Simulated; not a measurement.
Elements on the sites of an ideal wurtzite lattice, at a guessed lattice constant:

```
CELL_PARAMETERS angstrom
0.00000 0.00000 -7.42052
4.58056 7.93377 0.00000
4.58056 -7.93377 0.00000
ATOMIC_POSITIONS crystal
Mg 0.00000 0.16667 0.83333
Mg 0.00000 0.66667 0.83333
Mg 0.50000 0.33333 0.66667
Mg 0.50000 0.83333 0.66667
Cd 0.00000 0.16667 0.33333
Cd 0.00000 0.66667 0.33333
Cd 0.50000 0.33333 0.16667
Cd 0.50000 0.83333 0.16667
Te 0.62200 0.16667 0.33333
Te 0.62200 0.16667 0.83333
Te 0.62200 0.66667 0.33333
Te 0.62200 0.66667 0.83333
Te 0.12200 0.33333 0.66667
Te 0.12200 0.33333 0.16667
Te 0.12200 0.83333 0.66667
Te 0.12200 0.83333 0.16667
```

Cell and atoms were relaxed without symmetry on coarser meshes and computed once more. Theory: DFT PBE, scalar-relativistic, plane waves, PAW.

Settings: cutoff 420 eV, Γ-centred mesh 3×3×3 on the computed 16-atom cell, Gaussian smearing of 0.02 eV; no spin polarisation.

The relaxation ran on 2×2×2 (shifted) and then 3×2×2 k points with a smearing of 0.1 eV, from sites shaken by 0.02 Å.

Task: What does the relaxation give?

Result: A volume of 35.49 Å³/atom and a gap on the mesh of 1.36 eV. It lies 0.67 eV/atom below the elements' standard states (static lattices, no corrections for gases). The atoms leave their sites by 0.03 Å (root mean square) and 0.05 Å at most, and the cell stretches by up to 0.3 % at fixed volume.

```yaml
crystal:
  lattice:
    - [0.00026, -0.00009, -7.56906]
    - [4.66384, 8.06450, -0.00006]
    - [4.64493, -8.05347, -0.00027]
  atoms:
    - { symbol: Mg, position: [0.99938, 0.16645, 0.83128] }
    - { symbol: Mg, position: [0.99949, 0.66658, 0.83118] }
    - { symbol: Mg, position: [0.49922, 0.33483, 0.67024] }
    - { symbol: Mg, position: [0.49961, 0.83480, 0.67013] }
    - { symbol: Cd, position: [0.99816, 0.16957, 0.33588] }
    - { symbol: Cd, position: [0.99841, 0.66962, 0.33599] }
    - { symbol: Cd, position: [0.49837, 0.33177, 0.16544] }
    - { symbol: Cd, position: [0.49844, 0.83190, 0.16567] }
    - { symbol: Te, position: [0.61990, 0.16842, 0.33828] }
    - { symbol: Te, position: [0.62611, 0.16433, 0.82970] }
    - { symbol: Te, position: [0.62004, 0.66815, 0.33813] }
    - { symbol: Te, position: [0.62631, 0.66427, 0.82977] }
    - { symbol: Te, position: [0.12603, 0.33695, 0.67153] }
    - { symbol: Te, position: [0.12010, 0.33305, 0.16336] }
    - { symbol: Te, position: [0.12666, 0.83706, 0.67159] }
    - { symbol: Te, position: [0.11998, 0.83323, 0.16341] }
```

Spin-orbit coupling is left out, which matters for the bands of heavy elements. An odd mesh misses points on the zone edge, so a gap read on it can be too wide.

Cost: 2 runs of about 8.4 core-minutes in all (earlier runs that led there not counted), on Arm Neoverse V2 (shared hosts).